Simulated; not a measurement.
This is a band-structure calculation with a PAW code on an ordered 8-atom cell of ZnSnN2 on the zincblende lattice (Pmn2_1); the level of theory is PBE. The geometry is the r2SCAN minimum.

Input (YAML):
```yaml
crystal:
  lattice:
    - [3.3953916129, 0.0, 0.0]
    - [0.0, 6.7850063764, 0.0]
    - [0.0, 0.0, 4.719855415]
  atoms:
    - { symbol: Zn, position: [0.0, 0.6104202118, -0.0124241711] }
    - { symbol: "N", position: [0.5, 0.6188683356, 0.7577943987] }
    - { symbol: Zn, position: [0.5, 0.3895797882, 0.4875758289] }
    - { symbol: "N", position: [0.0, 0.3811316644, 0.2577943987] }
    - { symbol: Sn, position: [0.0, 0.1425674945, 0.0070244326] }
    - { symbol: "N", position: [0.5, 0.1211924027, 0.7476053399] }
    - { symbol: Sn, position: [0.5, 0.8574325055, 0.5070244326] }
    - { symbol: "N", position: [0.0, 0.8788075973, 0.2476053399] }
kpoints:
  mp_grid: { grid: [8, 4, 6] }
  band_path:
    path:
      - [[0.0, 0.0, 0.0], [0.5, 0.0, 0.0], [0.5, 0.5, 0.0], [0.0, 0.5, 0.0], [0.0, 0.0, 0.0], [0.0, 0.0, 0.5], [0.5, 0.0, 0.5], [0.5, 0.5, 0.5], [0.0, 0.5, 0.5], [0.0, 0.0, 0.5]]
      - [[0.5, 0.0, 0.0], [0.5, 0.0, 0.5]]
      - [[0.0, 0.5, 0.0], [0.0, 0.5, 0.5]]
      - [[0.5, 0.5, 0.0], [0.5, 0.5, 0.5]]
    npoints: 10
hamiltonian:
  xc: pbe
scf:
  occupations: { method: fermi_dirac, width: 0.02 }
  n_extra_bands: 6
output:
  forces: true
  stress: true
  eigenvalues: true
```

Command: `dft run input.yaml --threads 2 --pin off --max-ram 20275MiB --backend cpu --events-out ev --progress --plain --runs-dir out`. It took 18 s on 2 threads of AMD EPYC 7R13 Processor (Zen 3) (shared host), load about 2.3 per core; peak host memory 0.77 GiB.

Output, abridged:
```
scf.n_extra_bands = 6 over 36 filled bands (N_el = 72.0): the run solves 42 bands
Functional definition: PBE
Crystal: 8 atoms, lattice volume = 108.735 Å³
Basis set: ecut = 420 eV, 2131 PW (Γ)
Symmetry: 4 space group operations
Space group: Pmn21 (ITA 31)
k-points: 60 of 192 (time reversal used)
SCF iter   1: HF=-20221.338264 eV  Δρ=2.06e-3  dr2=5.64e-3
preconditioner: auto → Resta (q_TF=auto, 2.547 Å⁻¹)  ε∞=5.4  [σ=0.020 eV  ℏωp=30.2 eV]
SCF iter   2: HF=-20221.339365 eV  Δρ=1.05e-3  dr2=1.39e-3
SCF iter   3: HF=-20221.339429 eV  Δρ=4.45e-4  dr2=2.46e-4
SCF iter   4: HF=-20221.339375 eV  Δρ=1.77e-4  dr2=2.53e-5
SCF iter   5: HF=-20221.339394 eV  Δρ=5.90e-5  dr2=3.72e-6
SCF iter   6: HF=-20221.339395 eV  Δρ=1.83e-5  dr2=3.97e-7
SCF iter   7: HF=-20221.339395 eV  Δρ=4.03e-6  dr2=1.74e-8
SCF 1 converged in 7 iterations: F = -20221.339395 eV  dr2 = 1.74e-8
Free energy (F): -20221.339395 eV
Internal energy: -20221.338969 eV  (E = F + TS)
E sigma→0 (E₀):  -20221.339182 eV
Entropy (-TS):   -0.000426 eV (-0.053 meV/atom)
Fermi energy:    10.372559 eV
--- Forces (eV/Å), atoms counted from 1 ---
  atom   1  Zn      0.00000      0.05249      0.00713
  atom   2  N       0.00000    -0.14176      0.11096
  atom   3  Zn      0.00000    -0.05249      0.00713
  atom   4  N       0.00000      0.14176      0.11096
  atom   5  Sn      0.00000    -0.05104    -0.01162
  atom   6  N       0.00000      0.11036    -0.10649
  atom   7  Sn      0.00000      0.05104    -0.01162
  atom   8  N       0.00000    -0.11036    -0.10649
--- Stress (GPa, compression-positive) ---
        4.729583       0.000000       0.000000
        0.000000       4.764402       0.000000
        0.000000       0.000000       4.719696
  P = ⅓ Tr σ = 4.7379 GPa (47.379 kbar)
```

Levels along the path, in eV from the valence top (v1 is the last filled band, c1 the first empty one):
```
point  distance (1/Å)     v3     v2     v1     c1    c2    c3
    Γ            0.00  -0.77  -0.68  -0.54  -0.05  1.73  3.38
    ·            0.46  -2.09  -1.32  -0.85   1.43  3.16  3.44
    X            0.93  -2.71  -1.44  -1.44   1.94  1.94  3.46
    ·            1.16  -2.75  -1.76  -1.76   2.25  2.25  3.57
    S            1.39  -2.82  -2.07  -2.07   2.70  2.70  3.55
    ·            1.85  -1.89  -1.54  -1.28   1.81  2.76  4.11
    Y            2.31  -1.27  -1.06   0.00   0.99  1.98  2.66
    ·            2.55  -1.29  -0.74  -0.02   0.33  2.07  2.87
    Γ            2.78  -0.77  -0.68  -0.54  -0.05  1.73  3.38
    ·            3.11  -1.18  -1.03  -0.33   0.96  1.95  3.10
    Z            3.44  -1.21  -0.83  -0.83   1.68  1.68  3.26
    ·            3.90  -1.76  -1.33  -1.33   2.47  2.47  4.67
    U            4.37  -1.60  -1.29  -1.29   2.29  2.29  4.43
    ·            4.60  -2.11  -1.42  -1.42   2.80  2.80  4.51
    R            4.83  -2.76  -1.56  -1.56   3.34  3.34  4.59
    ·            5.29  -1.88  -1.02  -1.02   2.96  2.96  4.88
    T            5.76  -1.28  -0.86  -0.86   1.88  1.88  3.82
    ·            5.99  -1.24  -0.84  -0.84   1.78  1.78  3.54
    Z            6.22  -1.21  -0.83  -0.83   1.68  1.68  3.26
    X            6.22  -2.71  -1.44  -1.44   1.94  1.94  3.46
    ·            6.48  -2.34  -1.46  -1.46   2.52  2.52  3.28
    ·            6.82  -1.61  -1.31  -1.31   2.32  2.32  4.34
    U            6.88  -1.60  -1.29  -1.29   2.29  2.29  4.43
    Y            6.88  -1.27  -1.06   0.00   0.99  1.98  2.66
    ·            7.08  -1.27  -0.85  -0.10   0.96  1.98  2.80
    ·            7.42  -1.07  -0.97  -0.61   1.51  2.09  3.45
    T            7.55  -1.28  -0.86  -0.86   1.88  1.88  3.82
    S            7.55  -2.82  -2.07  -2.07   2.70  2.70  3.55
    ·            7.68  -2.66  -2.00  -2.00   2.73  2.73  3.56
    ·            8.02  -2.61  -1.62  -1.62   3.15  3.15  4.08
    R            8.22  -2.76  -1.56  -1.56   3.34  3.34  4.59
```

With PBE the bands overlap by 0.06 eV (counted from 1, band 36 peaks at Y and band 37 bottoms out at Γ–Z (0.10 of the way from Γ)): no gap. Edges are sought over the mesh and the listed points. The mean pressure at these positions is +4.74 GPa, compression counted positive. The largest force is 0.18 eV/Å.

Values at 0 K without nuclear motion; spin polarisation is off, and the phase may be a hypothetical one.

Spin-orbit coupling is left out, which matters wherever the heavy atoms make up the band edges.

Where bands overlap, v1 and c1 are numbered by the electron count and aren't everywhere filled or empty.

Gaps or overlaps of about a tenth of an eV are at the limit of these meshes: between the points read a gap can be smaller or closed.
